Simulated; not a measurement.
An input:

```yaml
crystal:
  lattice:
    - [0.0, 2.8484727717, 2.8484727717]
    - [2.8484727717, 0.0, 2.8484727717]
    - [2.8484727717, 2.8484727717, 0.0]
  atoms:
    - { symbol: W, position: [0.125, 0.125, 0.125] }
    - { symbol: W, position: [0.875, 0.875, 0.875] }
hamiltonian:
  xc: revpbe
  pseudopotentials:
    kind: paw
    paw:
      W: "pseudopotentials/W.paw"
basis:
  ecutwfc: 420
  fft_grid_basis: typed
kpoints:
  mp_grid: { grid: [11, 11, 11], shift: [0, 0, 0] }
magnetization:
  spin_polarized: false
scf:
  occupations: { method: fermi_dirac, width: 0.1 }
  lower_state_search: "off"
output:
  stress: true
```

and its output:

```
Engine: dft, aarch64-unknown-linux-gnu
Pseudopotentials: kind: paw
Pseudopotential: W, paw, valence charge 14, recommended cutoff 420 eV (normal) 
Functional definition: revPBE
  parameter kappa = 1.245
  parameter beta = 0.06672455060314922
  exchange = pbe_x(kappa = kappa, mu = beta*pi^2/3)
  correlation = pbe_c(beta = beta)
Crystal: 2 atoms, lattice volume = 46.224 Å³
Basis set: ecut = 420 eV, 893 PW (Γ)
Bands: 18, of which v1, the nominal top of the filled ones, is band 14 counted from 1 (13 counted from 0)
Symmetry: 48 space group operations
Space group: Fd-3m (ITA 227), of the structure as read, at distance tolerance 3.6e-5 Å
k-points: 56 of 1331
Non-local potential: W, projectors of the file, l = 0: 3, l = 1: 2, l = 2: 2, l = 3: 1
PAW form: soft (Blöchl's): semilocal exchange-correlation on the pseudo side does not see the compensation charge
PAW frozen core: W, regenerated for the run's functional, and the local potential with it (the file was generated under x = pbe(κ = 0.804, μ = 0.2195149727645171), c = pbe(β = 0.06672455060314922))
PAW one-centre angular grid: W, 590 points (default); XC on 64 Gauss nodes
Initial density: superposition of atomic densities (neutral atoms: chi_scale 0, normalization atom), corrected by the library's trained network
Initial wavefunctions: pseudopotential atomic-orbital guess
Functional: x = revpbe(κ = 1.245, μ = 0.2195149727645171), c = pbe(β = 0.06672455060314922)
SCF iter   1: F=—  HF=-20782.449501 eV  |F-HF|=—  |Δ(HF+E_count)|=         —  Δρ=4.98e-3  dr2=3.86e-3  ethr=1.77e-3  ⟨swp⟩=5.0  Hψ=4778  notcnv=0
SCF iter   2: F=—  HF=-20782.450695 eV  |F-HF|=—  |Δ(HF+E_count)|=   1.19e-3  Δρ=2.78e-3  dr2=1.32e-3  ethr=1.38e-5  ⟨swp⟩=1.6  Hψ=1853  notcnv=0
SCF iter   3: F=—  HF=-20782.451581 eV  |F-HF|=—  |Δ(HF+E_count)|=   8.86e-4  Δρ=3.29e-4  dr2=4.42e-5  ethr=4.72e-6  ⟨swp⟩=2.2  Hψ=1439  notcnv=0
SCF iter   4: F=—  HF=-20782.451625 eV  |F-HF|=—  |Δ(HF+E_count)|=   4.39e-5  Δρ=5.18e-5  dr2=5.61e-7  ethr=1.58e-7  ⟨swp⟩=2.5  Hψ=1633  notcnv=0
iter 5 did not close the SCF: its close was put off for the readings that it lacked (scf_convergence_deferred on its scf_iter line)
SCF iter   5: F=-20782.451626 eV  HF=-20782.451626 eV  |F-HF|=8.16e-8  |Δ(HF+E_count)|=   1.20e-6  Δρ=1.10e-5  dr2=3.66e-8  ethr=2.00e-9  ⟨swp⟩=2.0  Hψ=1358  notcnv=0
SCF iter   6: F=-20782.451626 eV  HF=-20782.451626 eV  |F-HF|=3.06e-9  |Δ(HF+E_count)|=   8.87e-8  Δρ=2.24e-6  dr2=2.34e-9  ethr=1.31e-10  ⟨swp⟩=2.0  Hψ=3323  notcnv=0
SCF 1 converged in 6 iterations: F = -20782.451626 eV  dr2 = 2.34e-9
SCF converged after 6 iterations
Free energy (F): -20782.451626 eV
Harris-Foulkes:  -20782.451626 eV  (|F-HF|=3.06e-9)
Internal energy: -20782.364482 eV  (E = F + TS)
E sigma→0 (E₀):  -20782.408054 eV
Entropy (-TS):   -0.087144 eV (-43.572 meV/atom)
Fermi energy:    13.664092 eV
--- Per-component energies (eV) ---
  E_band       = -378.650555
  E_kinetic    = 897.444165
  E_local      = -2129.770598  (includes V_loc(G=0)·N_el)
  E_nonlocal   = 10.748389
  E_hartree    = 782.403728
  E_xc         = -529.809803
  E_vxc        = -471.568272  (∫ρ·V_xc dr)
  E_paw        = -17144.675259  (= ΣΔE_a)
  E_vpaw       = -250.313086  (= ΣTr[D̂ρ^β])
  E_aug_tail   = -0.000124  (compensation charges beyond the density's cutoff)
  E_ewald      = -2668.679975
  E_core_change = -0.025006  (= ΣΔE_core)
  E_smearing   = -0.087144  (= −TS)
  E_closure    = 0.000000  (closes the sum)
  Σ components = -20782.451626   (vs F -20782.451626, Δ=0.00e0)
--- Stress (GPa, compression-positive) ---
       11.322443       0.000000       0.000000
        0.000000      11.322443      -0.000000
        0.000000      -0.000000      11.322443
  P = ⅓ Tr σ = 11.3224 GPa (113.224 kbar)
```

The revPBE equation of state behind this (2 atoms in its input) took 1 s of wall time on 2 threads of Arm Neoverse V2. The host was shared, so the time is rough. The program was a development build.
